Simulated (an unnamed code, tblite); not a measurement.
Hg$_{2}$SO: GFN1-xTB, run from Python

These are simulated results from tblite 0.8.0, not measurements. The cell was built from a prototype and was relaxed with r2SCAN in plane waves (unnamed code). It may be hypothetical. All runs are without spin polarisation.

Space group P-4m2 (No. 115), tetragonal; a = 3.983 Å, c = 5.415 Å in the conventional setting, 21.47 Å³ an atom. O has 4 Hg at 2.29 Å; Hg has 2 O at 2.29 Å and 2 S at 2.54 Å; S has 4 Hg at 2.54 Å.

tblite solves periodic systems at the zone centre alone, so the script builds a cluster of 3×3×2 conventional cells (72 atoms), which folds in a coarse mesh of k points.

run.py reads:

```python
import json
from ase import Atoms
from ase.build import make_supercell
from ase.units import Bohr, GPa, Hartree
from tblite.interface import Calculator

atoms = Atoms(['O', 'Hg', 'S', 'Hg'],
              cell=[[3.982652, 0.0, 0.0], [0.0, 3.982652, 0.0], [0.0, 0.0, 5.414791]],
              scaled_positions=[[-0.0, 0.0, -0.0], [0.0, 0.5, 0.790032], [0.5, 0.5, 0.5], [0.5, 0.0, 0.209968]],
              pbc=True)
cluster = make_supercell(atoms, [[3, 0, 0], [0, 3, 0], [0, 0, 2]])
calc = Calculator('GFN1-xTB', cluster.numbers, cluster.positions / Bohr, lattice=cluster.cell[:] / Bohr, periodic=cluster.pbc)
calc.set('temperature', 0.02 / Hartree)
calc.set('max-iter', 150)
res = calc.singlepoint()
levels = res.get('orbital-energies') * Hartree
nv = round(res.get('orbital-occupations').sum() / 2)
cells = len(cluster) // len(atoms)
out = {'energy_per_cell': res.get('energy') * Hartree / cells, 'homo': levels[nv - 1], 'lumo': levels[nv],
       'stress': (-res.get('virial') * Hartree / cluster.get_volume() / GPa).tolist(), 'charges': res.get('charges')[:len(atoms)].tolist(), 'electrons': 2 * nv / cells}
json.dump(out, open('results.json', 'w'))
for key, value in out.items():
    print(key, value)
```

Command: `python run.py`.

The log:

```
------------------------------------------------------------
  cycle        total energy    energy error   density error
------------------------------------------------------------
      1     -181.4018388633  -1.8099494E+02   8.3683203E-01
      2     -184.7873411312  -3.3855023E+00   3.6864300E-01
      3     -184.8776960281  -9.0354897E-02   1.1346087E-01
      4     -184.8859286647  -8.2326367E-03   7.3066950E-03
      5     -184.8734569093   1.2471755E-02   1.9367901E-02
      6     -184.8778417986  -4.3848893E-03   1.6057749E-02
      7     -184.8766212982   1.2205004E-03   1.6919565E-02
      8     -184.8868451401  -1.0223842E-02   2.4204544E-03
      9     -184.8866973440   1.4779608E-04   3.1645110E-03
     10     -184.8869643341  -2.6699011E-04   1.5466987E-03
     11     -184.8870303072  -6.5973026E-05   3.8204756E-04
     12     -184.8870320815  -1.7743771E-06   2.5585770E-04
     13     -184.8870331554  -1.0738781E-06   1.7712147E-04
     14     -184.8870340264  -8.7099923E-07   5.5950190E-05
     15     -184.8870340432  -1.6828409E-08   5.1202203E-05
     16     -184.8870341114  -6.8207754E-08   2.6944719E-05
     17     -184.8870341219  -1.0490766E-08   1.7725077E-05
------------------------------------------------------------

energy_per_cell -279.50180313290286
homo -9.360598102783095
lumo -9.360596111903478
stress [[-4.201492308415117, 2.307782955428309e-06, 5.453467065802782e-06], [2.3077829554062775e-06, -4.20152722393795, 5.1187838458597035e-06], [5.453467065799408e-06, 5.118783845850068e-06, -4.469915922233351]]
charges [-0.7410219073161142, 0.5069892888575718, -0.27300853359052984, 0.5069823059914687]
electrons 16.0
```

The cycle table is in hartree for the whole cluster, and the lines after it are in eV (the energy for one cell). The printed stress is in GPa and positive in compression, and the pressure is its mean diagonal.

GFN1-xTB gives no gap at the points read. On the same cell, plane-wave PBE (unnamed code, 6×6×6 k points and the special points) gives no gap at the points read and r2SCAN no gap at the points read; on shared hosts these took about 13 and 27 core-seconds on the 4-atom cell. Spin-orbit coupling, left out in all these runs, can cut or reorder the gap by tenths of an eV, up to about 1 eV with Pb or Bi.

The same script was run on cells scaled at fixed shape and fractional coordinates:

| volume (Å³/atom) | energy (meV/atom) | pressure (GPa, positive in compression) | gap (eV) |
| --- | --- | --- | --- |
| 18.90 | -27.6 | 1.45 | 0.00 |
| 20.18 | -25.2 | -1.87 | 0.00 |
| 21.47 | 0.0 | -4.29 | 0.00 |
| 22.76 | 42.2 | -6.12 | 0.00 |
| 24.05 | 97.3 | -7.51 | 0.00 |

A Birch-Murnaghan fit puts the minimum at 19.41 Å³/atom, 9.6 % below the given cell, with a bulk modulus of 50.5 GPa at fixed shape.

xTB was fitted mostly to molecules, and a small cluster samples few k points, so gaps, pressures and kinks along a curve can be far from a solid's.

Spin-orbit coupling is left out; in compounds of Pb, Bi, Tl or Hg it can lower a gap by up to about 1 eV, split its edges or invert the bands.
